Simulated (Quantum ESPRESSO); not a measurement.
The system is TiAs.

```xyz
2
Lattice="0.0000 2.8816 2.8816 2.8816 0.0000 2.8816 2.8816 2.8816 0.0000" Properties=species:S:1:pos:R:3 pbc="T T T"
Ti    0.0000    0.0000    0.0000
As    4.3224    4.3224    4.3224
```

The cell was built by a generator and needn't be a form met in nature.

Base run:

* Program: Quantum ESPRESSO 7.5
* Functional: PBE
* Potentials or basis: SSSP 1.3 efficiency PBE
* Cutoff: 748 eV
* Density cutoff: 5987 eV
* k mesh: 8 × 8 × 8
* Occupations: fermi-dirac, width 0.05 eV
* Spin: no spin polarisation
* Hubbard terms: Ti d U = 4 eV

Its results: band gap on the k mesh none (metal or under the smearing width); pressure 3.1 GPa.

Question: The run is repeated on the same cell with these changes: hubbard terms from Ti d U = 4 eV to Ti d U = 5 eV. What comes out?

Answer: Band gap on the k mesh none (metal or under the smearing width); pressure 3.9 GPa.

Caveats: U without spin polarisation on a metal has little footing; the U is typed as a test and isn't derived for this compound.

Not every run made on this cell is shown here.

Time and hardware: of two timed runs behind this (PBE+U single point; inputs of 2 atoms), the shorter took 38 s of wall time and the longer 44 s, on one thread of Arm Neoverse V1. Launch command: `OMP_NUM_THREADS=1 pw.x -in pw.in > pw.out`. The hosts were shared, so the times are rough.
